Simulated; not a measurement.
Computed with DFT PBE, scalar-relativistic, plane waves, PAW. Settings: cutoff 420 eV, Γ-centred meshes spaced at most about 0.3 Å⁻¹, and about 0.25 Å⁻¹ or finer for metals (2π included), Gaussian smearing. No spin polarisation.

All energies are static (0 K, no zero-point motion).

Two forms of MgCd3O2 were relaxed alike.

A.

```yaml
crystal:
  lattice:
    - [3.04613, 0.00000, 0.00000]
    - [0.00000, 3.04613, 0.00000]
    - [0.00000, 0.00000, 10.28513]
  atoms:
    - { symbol: Mg, position: [0.00000, 0.00000, 0.00488] }
    - { symbol: Cd, position: [0.50000, 0.50000, 0.27860] }
    - { symbol: Cd, position: [0.50000, 0.50000, 0.74172] }
    - { symbol: Cd, position: [0.00000, 0.00000, 0.52205] }
    - { symbol: O, position: [0.50000, 0.50000, 0.96407] }
    - { symbol: O, position: [0.00000, 0.00000, 0.19869] }
```

B.

```yaml
crystal:
  lattice:
    - [3.22155, 0.00000, 0.00000]
    - [-1.61078, 2.78995, 0.00000]
    - [0.00000, 0.00000, 10.10145]
  atoms:
    - { symbol: Mg, position: [0.00000, 0.00000, 0.00000] }
    - { symbol: Cd, position: [0.66667, 0.33333, 0.26370] }
    - { symbol: Cd, position: [0.33333, 0.66667, 0.73630] }
    - { symbol: Cd, position: [0.00000, 0.00000, 0.50000] }
    - { symbol: O, position: [0.33333, 0.66667, 0.11276] }
    - { symbol: O, position: [0.66667, 0.33333, 0.88724] }
```

Problem. Which is lower in energy, and by how much?

Solution. B is lower, by 83 meV/atom. A has space group P4mm (No. 99), 15.9 Å³/atom and no gap on its mesh; B has space group P-3m1 (No. 164), 15.1 Å³/atom and no gap. Counting O atoms around Cd and Mg (those within 1.25 times the shortest such distance or 1.15 times the sum of covalent radii, 1.27 where that leaves under three; a plus sign parts nearer from farther groups; the shortest distance is added where it exceeds 1.18 times the sum of covalent radii; a slash parts the counts of unlike sites), A has Mg 1+4, Cd 1/1 from 3.3 Å/4 and B has Mg 6, Cd 3/6+6 from 4.3 Å. The denser one is the lower, and pressure would at first widen the difference. In A, Mg is surrounded by 1 O at 1.99 Å, 4 O at 2.19 Å, 4 Mg at 3.05 Å and 8 Cd at 3.46–3.54 Å; Cd on its first site has 4 O at 2.31 Å, 4 Cd at 3.05 Å, 1 O at 3.24 Å, 4 Cd at 3.30 Å and 4 Mg at 3.54 Å; O on its first site has 4 Mg at 2.19 Å and 1 Cd at 2.29 Å; 3 more sites not described. In B, Mg has 6 O at 2.18 Å, 6 Mg at 3.22 Å and 6 Cd at 3.25 Å; around Cd on a site of symmetry 3m lie 3 O at 2.41 Å, 3 Cd at 3.03 Å, 6 Cd at 3.22 Å and 3 Mg at 3.25 Å; around O lie 3 Mg at 2.18 Å and 3 Cd at 2.41 Å; 1 more site not described. Both come from invented guesses.

Cells relaxed within their symmetry can be saddle points.
